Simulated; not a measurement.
A crystal relaxed with r2SCAN in a PAW code has space group I-42m (No. 121) and a = 5.041 Å, c = 9.351 Å.

```tsv
atom	site	x	y	z
O	4d	0.5000	0.0000	0.2500
Zn	8i	0.2963	0.7037	0.1474
O	2b	0.5000	0.5000	0.0000
Xx	2a	0.0000	0.0000	0.0000
```

With r2SCAN the valence top lies at X and the conduction bottom at Γ, 0.59 eV higher; the smallest vertical gap, at Γ, is 0.70 eV. With HSE06 the valence top lies at X and the conduction bottom at Γ, 1.25 eV higher; the smallest vertical gap, at Γ, is 1.42 eV. Meshes: r2SCAN 8×8×8, HSE06 4×4×4.

**Question.** Which element is Xx?
A. S
B. Se
C. Te

**Answer.** C. Xx is Te: Zn₄TeO₃ as one 8-atom ordering (I-42m) on the zincblende lattice. O is surrounded by 4 Zn at 2.05 Å; Zn is surrounded by 3 O at 2.00–2.05 Å and 1 Te at 2.52 Å; O is surrounded by 4 Zn at 2.00 Å; Te is surrounded by 4 Zn at 2.52 Å.

Simulation only: spin-unpolarised, and no claim that this is the phase found in nature.

No spin-orbit coupling is included; it can move band edges with weight on the heavy atoms by tenths of an eV.

The meshes of the hybrids are coarse, so their gaps aren't converged to the digits shown.

Timing: 5 timed runs behind this (inputs of 8 atoms) took 25 s to 3.3 min of wall time each (median 57 s), on 2 threads of AMD EPYC 7R13 (Zen 3), plus one NVIDIA H100 GPU for one of the runs. The hosts were shared with other jobs. The program was a development build.
